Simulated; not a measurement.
# AsRhS: a single point and what it writes

Aim: for AsRhS, a borrowed structure type, volume estimated, find gap or metal, charges, bonding, and the stress on the cell. The atoms and the cell stay fixed.

Computed, not measured: unnamed code, DFT, LDA, no spin polarisation, plane waves, PAW.

## Step 1: The system as given

It takes space group P2_13 (No. 198, cubic). Conventional cell: a = 5.801 Å, b = 5.801 Å, c = 5.801 Å, α = 90.00°, β = 90.00°, γ = 90.00°. Rh (site symmetry 3) is surrounded by 3 S at 2.39 Å and 3 As at 2.45 Å. Around As (site symmetry 3) lie 1 S at 2.34 Å and 3 Rh at 2.45 Å. S (site symmetry 3) is surrounded by 1 As at 2.34 Å and 3 Rh at 2.39 Å.

Structure file:

```
Rh As S
1.0
     5.80083    0.00000    0.00000
     0.00000    5.80083    0.00000
     0.00000    0.00000    5.80083
Rh As S
4 4 4
Direct
  0.99440 0.99440 0.99440
  0.50560 0.00560 0.49440
  0.49440 0.50560 0.00560
  0.00560 0.49440 0.50560
  0.61820 0.61820 0.61820
  0.88180 0.38180 0.11820
  0.11820 0.88180 0.38180
  0.38180 0.11820 0.88180
  0.38490 0.38490 0.38490
  0.11510 0.61510 0.88490
  0.88490 0.11510 0.61510
  0.61510 0.88490 0.11510
```

It is a restart: the density comes from an earlier run on this cell.

## Step 2: Self-consistent run

Input file input.yaml:

```yaml
crystal:
  lattice:
    - [5.80082589, 0.0, 0.0]
    - [0.0, 5.80082589, 0.0]
    - [0.0, 0.0, 5.80082589]
  atoms:
    - { symbol: Rh, position: [0.9944, 0.9944, 0.9944] }
    - { symbol: Rh, position: [0.5056, 0.0056, 0.4944] }
    - { symbol: Rh, position: [0.4944, 0.5056, 0.0056] }
    - { symbol: Rh, position: [0.0056, 0.4944, 0.5056] }
    - { symbol: As, position: [0.6182, 0.6182, 0.6182] }
    - { symbol: As, position: [0.8818, 0.3818, 0.1182] }
    - { symbol: As, position: [0.1182, 0.8818, 0.3818] }
    - { symbol: As, position: [0.3818, 0.1182, 0.8818] }
    - { symbol: S, position: [0.3849, 0.3849, 0.3849] }
    - { symbol: S, position: [0.1151, 0.6151, 0.8849] }
    - { symbol: S, position: [0.8849, 0.1151, 0.6151] }
    - { symbol: S, position: [0.6151, 0.8849, 0.1151] }
  symmetry: { tolerance: 0.0003 }
kpoints:
  mp_grid: { grid: [5, 5, 5], shift: [0, 0, 0] }
  band_path:
    path:
      - [0.0, 0.0, 0.0]
      - [0.0, 0.5, 0.0]
      - [0.5, 0.5, 0.0]
      - [0.0, 0.0, 0.0]
      - [0.5, 0.5, 0.5]
      - [0.0, 0.5, 0.0]
      - [0.5, 0.5, 0.5]
      - [0.5, 0.5, 0.0]
      - [0.5, 0.0, 0.0]
    npoints: 7
magnetization:
  spin_polarized: false
scf:
  occupations: { method: fermi_dirac, width: 0.0242 }
  lower_state_search: "off"
  max_iter: 200
hamiltonian:
  pseudopotentials: { kind: paw }
  xc: lda
basis:
  ecutwfc: 420
  fft_grid_basis: typed
output:
  forces: true
  stress: true
  eigenvalues: true
  bader: true
  populations: true
  elf: true
  write_potential: true
  volumetric_format: npy
  dos:
    e_range: [-12, 8]
    de: 0.05
    projected: { site_lists: { As: [As], Rh: [Rh], S: [S] } }
checkpoint:
  read: saved_state
```

The log of the run, shortened:

```text
Warning: RAYON_NUM_THREADS=1 ignored (pool sized by the plan → 1); use --threads N
[...]
Pseudopotentials: kind: paw
Pseudopotential: Rh, paw, valence charge 17, recommended cutoff 420 eV (normal), Rh.paw
Pseudopotential: As, paw, valence charge 15, recommended cutoff 420 eV (normal), As.paw
Pseudopotential: S, paw, valence charge 6, recommended cutoff 420 eV (normal), S.paw
Functional definition: SPW92
[...]
Crystal: 12 atoms, lattice volume = 195.195 Å³
Basis set: ecut = 420 eV, 3791 PW (Γ)
Bands: 92, of which v1, the nominal top of the filled ones, is band 76 counted from 1 (75 counted from 0)
Symmetry: 12 space group operations
Space group: P213 (ITA 198), of the structure as read, at distance tolerance 1.7e-3 Å
k-points: 11 of 125 (time reversal used)
[...]
SCF iter   1: F=—  HF=-47696.039477 eV  |F-HF|=—  |Δ(HF+E_count)|=         —  Δρ=1.61e-3  dr2=3.05e-3  ethr=1.84e-6  ⟨swp⟩=2.5  Hψ=5762  notcnv=0
[...]
SCF iter   6: F=-47696.039389 eV  HF=-47696.039389 eV  |F-HF|=1.90e-8  |Δ(HF+E_count)|=   2.56e-8  Δρ=2.75e-6  dr2=1.28e-8  ethr=6.35e-11  ⟨swp⟩=5.0  Hψ=6072  notcnv=0
[...]
NSCF: frozen V_eff on 57 k-points
SCF converged after 6 iterations
Free energy (F): -47696.039389 eV
[...]
E sigma→0 (E₀):  -47696.039389 eV
Fermi energy:    13.815328 eV
[...]
--- Forces (eV/Å), atoms counted from 1 ---
  atom   1  Rh     0.10061503     0.10061503     0.10061503
  atom   2  Rh    -0.10061503    -0.10061503     0.10061503
  atom   3  Rh     0.10061503    -0.10061503    -0.10061503
  atom   4  Rh    -0.10061503     0.10061503    -0.10061503
  atom   5  As    -0.09487518    -0.09487518    -0.09487518
  atom   6  As     0.09487518     0.09487518    -0.09487518
  atom   7  As    -0.09487518     0.09487518     0.09487518
  atom   8  As     0.09487518    -0.09487518     0.09487518
[...]
--- Stress (GPa, compression-positive) ---
       -6.820168      -0.000000       0.000000
       -0.000000      -6.820168       0.000000
        0.000000       0.000000      -6.820168
  P = ⅓ Tr σ = -6.8202 GPa (-68.202 kbar)
--- Band table (eV; the first three rows and the last of 11) ---
[...]
--- Löwdin populations: 12 sites ---
  site symbol       q [e]
     0     Rh     16.7605
     1     Rh     16.7605
     2     Rh     16.7605
     3     Rh     16.7605
     4     As     14.9326
     5     As     14.9326
     6     As     14.9326
     7     As     14.9326
     8      S      6.0882
     9      S      6.0882
    10      S      6.0882
    11      S      6.0882
  spilling = 0.005755 (of n_electrons = 152.000000)
--- Bader charges: 12 sites ---
  site symbol  charge [e]  shift [e]
     0     Rh      0.0813     0.0052
     1     Rh      0.0813     0.0052
     2     Rh      0.0813     0.0052
     3     Rh      0.0813     0.0052
     4     As      0.3460     0.0000
     5     As      0.3461     0.0000
     6     As      0.3461     0.0000
     7     As      0.3461     0.0000
     8      S     -0.4274     0.0051
     9      S     -0.4274     0.0051
    10      S     -0.4274     0.0051
    11      S     -0.4274     0.0051
  estimated error of the sums over rays = 5.6e-4 e
```

Wall time 2.5 min (1 thread of an x86-64 CPU, shared host); peak memory 0.86 GiB.

## Step 3: Forces and stress

The largest forces, with each atom's nearest neighbour:

| atom | force (eV/Å) | nearest | distance (Å) | direction |
| --- | --- | --- | --- | --- |
| S9 | 0.249 | As5 | 2.34 | towards it |
| S11 | 0.249 | As7 | 2.34 | towards it |
| S10 | 0.249 | As6 | 2.34 | towards it |
| S12 | 0.249 | As8 | 2.34 | towards it |
| Rh2 | 0.174 | S9 | 2.39 | (others are as near) |
| Rh4 | 0.174 | S9 | 2.39 | (others are as near) |
| Rh1 | 0.174 | S11 | 2.39 | (others are as near) |
| Rh3 | 0.174 | S9 | 2.39 | (others are as near) |

Principal stresses (compression positive): -6.82, -6.82, -6.82 GPa; their mean, the pressure, is -6.82 GPa.

## Step 4: The band path (bands.tsv)

Levels near the valence-band top on the mesh at the path's corners (eV):

| point | band 74 | band 75 | band 76 | band 77 | band 78 | band 79 |
| --- | --- | --- | --- | --- | --- | --- |
| Γ | -1.13 | -1.13 | -1.13 | 1.32 | 1.32 | 1.32 |
| X | -0.71 | -0.53 | -0.53 | 1.54 | 1.54 | 2.28 |
| M | -0.31 | -0.20 | -0.20 | 1.93 | 1.93 | 1.97 |
| Γ | -1.13 | -1.13 | -1.13 | 1.32 | 1.32 | 1.32 |
| R | -0.85 | -0.85 | -0.85 | 1.16 | 1.16 | 1.16 |
| X | -0.71 | -0.53 | -0.53 | 1.54 | 1.54 | 2.28 |
| R | -0.85 | -0.85 | -0.85 | 1.16 | 1.16 | 1.16 |
| M | -0.31 | -0.20 | -0.20 | 1.93 | 1.93 | 1.97 |
| X1 | -0.71 | -0.53 | -0.53 | 1.54 | 1.54 | 2.28 |

The same bands between the corners:

```
distance (1/Å)  band 76  band 77
          0.00    -1.13     1.32
          0.15    -0.80     1.25
          0.31    -0.43     1.21
          0.46    -0.42     1.36
          0.62    -0.52     1.54
          0.77    -0.36     1.50
          0.93    -0.12     1.63
          1.08    -0.20     1.93
          1.30    -0.03     1.46
          1.52    -0.51     1.20
          1.74    -0.93     1.26
          1.98    -0.87     1.25
          2.25    -0.51     1.26
          2.52    -0.53     1.18
          2.79    -0.85     1.16
          3.01    -0.53     1.32
          3.22    -0.32     1.52
          3.44    -0.52     1.52
          3.66    -0.52     1.52
          3.88    -0.32     1.52
          4.10    -0.53     1.32
          4.32    -0.85     1.16
          4.47    -0.72     1.26
          4.63    -0.46     1.60
          4.78    -0.23     1.87
          4.94    -0.16     1.79
          5.09    -0.28     1.57
          5.25    -0.49     1.51
          5.40    -0.53     1.54
```

## Step 5: States by energy

Counts of states in windows (eV from the Fermi level; tetrahedra), total and projected:

| from | to | total | As p | Rh d | S p |
| --- | --- | --- | --- | --- | --- |
| -5.0 | -4.5 | 4.29 | 0.60 | 1.61 | 1.78 |
| -4.5 | -4.0 | 3.89 | 0.80 | 1.41 | 1.37 |
| -4.0 | -3.5 | 3.78 | 1.15 | 1.83 | 0.58 |
| -3.5 | -3.0 | 4.49 | 1.11 | 2.38 | 0.70 |
| -3.0 | -2.5 | 7.03 | 1.01 | 4.74 | 0.89 |
| -2.5 | -2.0 | 9.80 | 0.78 | 7.83 | 0.81 |
| -2.0 | -1.5 | 6.45 | 1.05 | 3.99 | 1.11 |
| -1.5 | -1.0 | 5.78 | 1.48 | 2.56 | 1.42 |
| -1.0 | -0.5 | 1.78 | 0.62 | 0.45 | 0.60 |
| -0.5 | 0.0 | 0.00 | 0.00 | 0.00 | 0.00 |
| 0.0 | 0.5 | 0.00 | 0.00 | 0.00 | 0.00 |
| 0.5 | 1.0 | 2.54 | 0.39 | 1.20 | 0.49 |
| 1.0 | 1.5 | 3.40 | 0.68 | 1.42 | 0.79 |
| 1.5 | 2.0 | 2.33 | 0.87 | 0.67 | 0.45 |
| 2.0 | 2.5 | 3.74 | 1.65 | 0.93 | 0.69 |
| 2.5 | 3.0 | 3.50 | 1.54 | 0.74 | 0.82 |

On the mesh the valence top lies at -0.58 eV and the conduction bottom at 0.57 eV on this scale.

## Step 6: Charges

Gathered by element (positive charge: electrons given up): Löwdin charges also hold the electrons that the projection spills.

| element | atoms | Bader charge (e) | Bader volume (Å³) | Löwdin charge (e) |
| --- | --- | --- | --- | --- |
| Rh | 4 | +0.08 | 15.7 | +0.24 |
| As | 4 | +0.35 | 16.3 | +0.07 |
| S | 4 | -0.43 | 16.8 | -0.09 |

Löwdin charges rest on a small set of atomic orbitals that misses 0.6 % of the electrons, so they need not add up to the cell's charge and can differ from Bader's even in sign.

## Step 7: Maps of the fields

Maps in the plane spanned by b and c at height 0.994 along a (axes of the input's cell), one cell: b runs left to right (18 points from zero), c bottom to top (18 points), 90° apart. Inside the augmentation spheres the fields are the smooth ones.

Valence density. Ten steps from '0' (0.09 e/Å³) to '9' (15.10 e/Å³), finer at the low end (step k begins (100^(k/10) - 1)/99 of the way up):
```
986311112333332368
764210012334332246
432100001233322123
222210001233221011
233321011222110001
334332123432100001
344432246764210012
344332368986311112
333322379996322223
322111368985322333
211001246663223443
210000123332122343
210001222211012232
211012333210001222
332123454210000123
663223554211001246
985323443322111368
996322223333222479
```

ELF. Ten even steps from '0' (0.06) to '9' (0.86):
```
886234446999994158
753211125898996147
211210014898985223
246641003689873112
799974111245531013
898996223211210015
998996137763211026
999995158886233347
899872278886246556
676532268884267656
542111234653367655
531002332222367766
641024676432246777
432246777641014666
222367766641002322
652377655542101235
884267656665431378
886246656898862278
```

Atoms within 0.2 Å of the plane, in fractions of b and c: Rh at (0.99, 0.99), Rh at (0.49, 0.51).

Along short contacts, where the density is least:

| contact | length (Å) | minimum at (fraction) | density (e/Å³) | ELF |
| --- | --- | --- | --- | --- |
| As5–S9 | 2.344 | 0.47 | 0.623 | 0.71 |
| Rh1–S10 | 2.395 | 0.50 | 0.567 | 0.36 |
| Rh1–As6 | 2.448 | 0.50 | 0.571 | 0.48 |

```
fraction  As5–S9  Rh1–S10  Rh1–As6
     0.2    7.42     6.86     6.51
     0.3    1.62     2.66     2.47
     0.4   0.684    0.801    0.798
     0.5   0.633    0.567    0.571
     0.6   0.818    0.765    0.691
     0.7    1.14     1.15     1.45
     0.8    1.11     1.19     6.54
```

(Smooth valence density in e/Å³ at fractions of each contact.)

## Step 8: Results

```
                                      quantity                          value
                                 largest force                0.249 eV/Å on S
                                      pressure                       -6.8 GPa
formation energy (elements from separate runs)                  -0.73 eV/atom
                           gap (mesh and path)              1.13 eV, indirect
                              least direct gap                        1.49 eV
                                 Bader charges  Rh +0.08, As +0.35, S -0.43 e
```

What this shows: There is a gap of 1.13 eV, with the least direct gap at 1.49 eV; within 0.7 eV of the edges the states project mainly on Rh d (35 %), As p (30 %) and S p (29 %) below and Rh d (46 %), S p (22 %) and As p (15 %) above. Gaps from semilocal functionals tend to lie below the measured ones. The pressure of -6.8 GPa says the cell is too large. Set against separate runs on the elements (Rh fcc, As grey arsenic (A7), alpha-S8 (Fddd)), it forms at -0.73 eV per atom, which says nothing yet of rival compounds. S feels the largest force, 0.25 eV/Å, so the positions are not relaxed.
